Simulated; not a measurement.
# Optical response of ZnHg2S3 (model structure), part 2 of 2

What colour and refractive index does ZnHg2S3 (model structure) have at this level of theory? The structure is a model built here, which may or may not match a known phase. It was built so: 1 of the 3 Hg atoms of the cell replaced by Zn in the P3_221 structure of HgS.

DFT, PBE, plane-wave PAW, default files, scalar-relativistic, independent-particle optical response without local fields.

So far. Step 3 (Ground state and bands): There is a gap, 1.58 eV on the path, so no carriers' term is needed. The cell is left with a pressure of 0.0 GPa and forces up to 0.01 eV/Å after its relaxation.

### 4. Spectrum (continued)

Values under 1 per cm are given as 1. The absorption coefficient by photon energy:

| photon energy (eV) | E ∥ x (1/cm) | E ∥ y (1/cm) | E ∥ z (1/cm) |
| --- | --- | --- | --- |
| 0.00 | 1 | 1 | 1 |
| 2.00 | 10145 | 4760 | 11638 |
| 4.00 | 4.3e5 | 5.1e5 | 7.8e5 |
| 6.00 | 1.2e6 | 1.3e6 | 1.3e6 |
| 8.00 | 1.1e6 | 1.0e6 | 1.1e6 |
| 10.00 | 1.3e6 | 1.3e6 | 1.3e6 |
| 12.00 | 1.2e6 | 1.2e6 | 1.1e6 |
| 14.00 | 9.9e5 | 1.1e6 | 8.9e5 |
| 16.00 | 8.7e5 | 9.3e5 | 8.6e5 |
| 18.00 | 7.8e5 | 7.4e5 | 7.0e5 |
| 20.00 | 6.9e5 | 6.9e5 | 6.8e5 |
| 22.00 | 5.8e5 | 5.6e5 | 5.2e5 |
| 24.00 | 5.9e5 | 5.5e5 | 5.3e5 |
| 26.00 | 6.0e5 | 5.6e5 | 5.1e5 |
| 28.00 | 5.8e5 | 5.5e5 | 5.0e5 |
| 30.00 | 6.5e5 | 6.3e5 | 5.9e5 |
| 32.00 | 6.1e5 | 5.8e5 | 5.2e5 |
| 34.00 | 6.4e5 | 6.4e5 | 6.8e5 |
| 36.00 | 7.4e5 | 7.4e5 | 6.8e5 |

From ε follow the optical constants at some laser and lamp lines:

| wavelength (nm) | n x | k x | R (%) x | 1/α x | n y | k y | R (%) y | 1/α y |
| --- | --- | --- | --- | --- | --- | --- | --- | --- |
| 800 | 2.71 | 0.001 | 21.3 | 88 µm | 2.78 | 0.000 | 22.2 | 149 µm |
| 633 | 2.87 | 0.035 | 23.4 | 1.4 µm | 2.93 | 0.017 | 24.1 | 2.9 µm |
| 532 | 3.01 | 0.132 | 25.2 | 319 nm | 3.15 | 0.093 | 26.9 | 452 nm |
| 450 | 3.12 | 0.396 | 27.2 | 90 nm | 3.23 | 0.435 | 28.6 | 82 nm |
| 365 | 3.10 | 0.783 | 28.9 | 37 nm | 3.26 | 0.852 | 30.9 | 34 nm |
| 308 | 2.95 | 1.082 | 29.6 | 23 nm | 3.04 | 1.276 | 32.3 | 19 nm |
| 193 | 1.59 | 1.734 | 34.5 | 8.9 nm | 1.40 | 1.747 | 36.4 | 8.8 nm |

A film 1 µm thick would pass 10 % of daylight and look orange in transmission (x = 0.589, y = 0.407). A larger true gap would move the edge to shorter wavelengths and change the colour.

The f-sum over the summed bands holds 50.6 of the cell's 70 electrons outside the frozen cores, 22 of which lie in bands more than 12 eV below the Fermi level, whose transitions come at higher energies. Up to 37 eV the strength has a mean oscillator energy of 8.1 eV, well above the main peak, so higher transitions carry much of it.

### 5. Static response with local fields

Perturbation theory gives the static response with local fields and the functional's kernel, and it needs no empty bands.

This step: DFT, PBE, plane-wave PAW, default files, scalar-relativistic, static field response by perturbation theory with local fields.

Input file input.yaml:

```yaml
crystal:
  lattice:
    - [3.9763182839, 0.5924610444, 0.1879199997]
    - [-1.4750728215, 3.7398231717, -0.1879199997]
    - [0.4305158785, -0.2485584587, 9.5765323078]
  atoms:
    - { symbol: Hg, position: [-0.0196648993, 0.759860384, 0.3174549726] }
    - { symbol: Hg, position: [0.759860384, -0.0196648993, 0.6825450274] }
    - { symbol: Zn, position: [0.3715718293, 0.3715718293, 0.0] }
    - { symbol: S, position: [0.5633244334, 0.5633244334, 0.5] }
    - { symbol: S, position: [-0.0876117826, 0.4125200352, 0.8655279319] }
    - { symbol: S, position: [0.4125200352, -0.0876117826, 0.1344720681] }
kpoints:
  mp_grid: { grid: [6, 6, 3] }
scf:
  occupations: { method: fixed }
hamiltonian:
  xc: pbe
  pseudopotentials: { kind: paw }
dielectric: {}
```

Launch:

```sh
$ dft run input.yaml --threads 2 --pin off --max-ram 5120MiB --backend cpu --events-out ev --progress --plain --runs-dir out
```

The job ended after 3.4 min (2 threads of Arm Neoverse V2, shared host; peak memory 1.7 GiB).

Numbers from this step:

| Quantity | Value |
| --- | --- |
| electronic dielectric constant ε∞, mean over x, y and z (by symmetry where fewer were run) | 6.440 |

ε∞ with local fields:

```
 5.83 -0.04 -0.18
-0.04  5.78  0.10
-0.18  0.10  7.71
```

Diagonal elements. Born, by row:

| atom | Z*xx (e) | Z*yy (e) | Z*zz (e) |
| --- | --- | --- | --- |
| Hg1 | 1.988 | 0.603 | 2.223 |
| Hg2 | 0.638 | 1.954 | 2.223 |
| Zn3 | 2.34 | 2.06 | 2.12 |
| S4 | -1.264 | -1.293 | -2.314 |
| S5 | -2.064 | -1.449 | -2.126 |
| S6 | -1.638 | -1.875 | -2.126 |

Mean Born charges are Hg +1.61, Zn +2.17 and S -1.79, against formal valences of +2, +2 and -2. The largest lies a little above its ionic value.

### 6. Outcome

- gap on the path: 1.58 eV
- least direct gap on the path: 1.58 eV
- electronic dielectric constant ε∞, mean over x, y and z (by symmetry where fewer were run) (independent particles): 7.25
- absorption onset, first axis (α over 10⁴ cm⁻¹, or the direct gap if that lies higher): 2.00 eV
- main peak of Im epsilon, first axis: 5.70 eV
- centre of weight of the strongest loss peak in the window, first axis: 17.3 eV
- photocurrent from vertical transitions in a film 500 nm thick on a perfect mirror (two passes), AM1.5G, no front reflection, all carriers collected: 14.7 mA/cm²
- electronic dielectric constant ε∞, mean over x, y and z (by symmetry where fewer were run) (static response with local fields): 6.44

In words: At this level (PBE, independent particles) ZnHg2S3 has a mean ε∞ = 7.25 (6.44 with local fields) and n = 2.60 at 1550 nm (E ∥ x); absorption sets in near 2.0 eV, and Im ε peaks at 5.7 eV (E ∥ x). The cell grew by 10.5 % in volume. The gap on the path is direct, 1.58 eV. The absorption coefficient passes 10⁴ cm⁻¹ only at 2.00 eV, 0.41 eV above the least direct gap: the lowest transitions are weak or forbidden for this polarisation, or few states take part. The strongest loss structure up to 37 eV has its centre of weight at 17.3 eV; a free-electron gas of the 50.6 electrons in the f-sum would put its plasmon at 21.5 eV. Distinct maxima of Im ε, read by a parabola through the highest points, lie at 4.64 eV (8.9), 5.16 eV (8.9) and 5.70 eV (8.9) for E ∥ x. The f-sum over the summed bands holds 50.6 of the cell's 70 electrons outside the frozen cores, 22 of which lie in bands more than 12 eV below the Fermi level, whose transitions come at higher energies. Up to 37 eV the strength has a mean oscillator energy of 8.1 eV, well above the main peak, so higher transitions carry much of it. A film 1 µm thick would pass 10 % of daylight and look orange in transmission (x = 0.589, y = 0.407). A larger true gap would move the edge to shorter wavelengths and change the colour. In the base spectrum excitons and phonon-assisted transitions are missing, and so are local fields; PBE gaps are as a rule too small, which pulls the onset down and ε∞ up, while the missing spin-orbit coupling works the other way with such heavy atoms. In the base run ε includes the program's bounded estimate of what the bands above those summed add. Spin-orbit coupling is left out although heavy atoms are present. The cell grew by 11 % in the relaxation, which can come from the guessed start or, where layers or molecules are weakly bound, from the missing dispersion term; a larger cell lowers ε.

[Logs are printed without paths, hosts, clocks, repeated set-up lines and the standing remarks that a program may print on its own settings, such as how far it seeks lower states.]

[Hosts, paths, dates, database ids (printed as entryN), source tags and the programs' standing remarks are cut or masked in the printed files.]
